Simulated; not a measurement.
## Structures of Cd₂P: which is lowest?

Plane-wave DFT with scalar-relativistic PAW potentials, cutoff 420 eV, Γ-centred meshes chosen by cell and gap, Gaussian smearing with energies taken to zero width. Every cell was relaxed (cell and atoms) in a run of its own, within the symmetry of its start. Functional: PBE.

Relaxed structures (starts from databases or built by putting these elements on another compound's sites):
A. R-3m, 3 atoms in the computed cell, a = 4.310 Å, c = 12.866 Å; sites (symmetry × multiplicity) Cd 3m × 6, P -3m × 3; start: built
B. P6/mmm, 3 atoms in the computed cell, a = 5.095 Å, c = 2.845 Å; sites (symmetry × multiplicity) Cd -6m2 × 2, P 6/mmm × 1; start: built
C. P4/nmm, 6 atoms in the computed cell, a = 4.409 Å, c = 6.905 Å; sites (symmetry × multiplicity) Cd -4m2 × 2 + 4mm × 2, P 4mm × 2; start: built
D. I4/mcm, 6 atoms in the computed cell, a = 7.001 Å, c = 5.193 Å; sites (symmetry × multiplicity) Cd m.2m × 8, P 422 × 4; start: built

Q: Rank them by energy. Could pressure change the order?

A:
```tsv
structure	group	E − E(lowest) (meV/atom)	V (Å³/atom)	gap on mesh (eV)
A	R-3m	0.0	22.99	0.00
C	P4/nmm	84	22.37	0.00
D	I4/mcm	134	21.21	0.00
B	P6/mmm	358	21.32	0.00
```

A is lowest, 84 meV/atom under C. D is denser by 1.78 Å³/atom, so pressure favours it: ΔE/ΔV, with ΔE in eV and 1 eV/Å³ = 160.2 GPa, gives about 12 GPa for equal enthalpy if both cells were rigid, a rough figure since the two compress differently. Other structures may lie lower than all of these, and vibrations aren't counted.

Cost: 4 timed runs behind this (PBE cell relaxation; inputs of 3 to 6 atoms) took 22 s to 2.1 min of wall time each, on one thread of Intel Xeon Platinum 8581C (Emerald Rapids). Launch command: `dft run input.yaml --threads 1 --pin off --max-ram 2560MiB --backend cpu --events-out ev --progress --plain --runs-dir out`. The hosts were shared with other jobs. The program was a development build.
